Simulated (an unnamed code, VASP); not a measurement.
Two plane-wave programs on Cu

```
Cu
1.0
     0.00000    2.41772    2.41772
     2.41772    0.00000    2.41772
     2.41772    2.41772    0.00000
Cu
2
Direct
  0.87500 0.87500 0.87500
  0.12500 0.12500 0.12500
```

Alike in both runs: task relaxation of cell and atoms; functional PBEsol; k mesh 14 × 14 × 14; occupations fermi-dirac, width 0.1 eV; no spin polarisation.

|  | VASP | unnamed code |
| --- | --- | --- |
| version | VASP 6.6.1 | unnamed code |
| potentials or method | VASP PAW PBE potentials, release 64 (Cu) | PAW with the unnamed code's default frozen-core files, scalar-relativistic |
| plane-wave cutoff (eV) | 600 | 420 |
| valence electrons in the cell | 22 | 38 |

The unnamed code gave:

| Item | Value |
| --- | --- |
| relaxed volume (Å³/atom) | 17.90 |
| relaxed cell length with the largest relative difference (Å) | 3.699 |
| energy change over the relaxation (meV/atom) | -268 |

Question: What did VASP give for the same quantities?

Answer: Relaxed volume (Å³/atom): 18.00; relaxed cell length with the largest relative difference (Å): 3.706; energy change over the relaxation (meV/atom): -278.

The two sets of potentials don't hold the same shells in valence.

Caveats: the volume moved by over 15 % (VASP); the PAW data sets were made with another functional, which shifts forces and pressure a little (VASP).

How long it took:

- unnamed code: 39 s of wall time on 1 thread of an Arm Neoverse V1, started by `dft run input.yaml --threads 1 --pin off --max-ram 2048MiB --backend cpu --events-out ev --progress --plain --runs-dir out`.

Each run was timed once on a host shared with other jobs, which can slow it. The unnamed code's time covers its whole relaxation, of 9 steps. The unnamed code was a development build. These times show the scale of the cost.
